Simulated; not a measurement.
A crystal relaxed with r2SCAN in a plane-wave code has space group Imm2 (No. 44) and a = 4.353 Å, b = 13.044 Å, c = 6.141 Å.

```csv
atom,site,x,y,z
Al,2a,0.0000,0.0000,0.9992
Xx,2b,0.5000,0.0000,0.7479
Ga,4d,0.5000,0.1671,0.5002
Xx,4d,0.0000,0.1672,0.2513
```

r2SCAN gives a direct gap of 0.88 eV at Γ. The HSE06 gap is direct at Γ: 1.20 eV. With PBE the gap is 0.43 eV and direct, at Γ. Meshes: r2SCAN 8×8×8, HSE06 4×4×4, PBE 8×8×8.

Problem. Which element is Xx?
A. P
B. Ta
C. As
D. Sb

Solution. D. Xx is Sb: AlGa2Sb3, ordered on the zincblende lattice (Imm2) with 6 atoms a cell. Al is surrounded by 4 Sb at 2.67 Å; Sb is surrounded by 2 Ga at 2.66 Å and 2 Al at 2.67 Å; Ga is surrounded by 4 Sb at 2.66 Å; Sb is surrounded by 3 Ga at 2.66 Å and 1 Al at 2.67 Å.

Note: simulated data, non-magnetic, for a generated structure that need not be the stable one.

Spin-orbit coupling is left out, which matters wherever the heavy atoms make up the band edges.

Time and hardware: 6 timed runs behind this (inputs of 6 atoms) took 8.5 s to 2 min of wall time each (median 23 s), on 4 threads of AMD EPYC 9B45 (Zen 5). The hosts were shared, and the program was a development build.
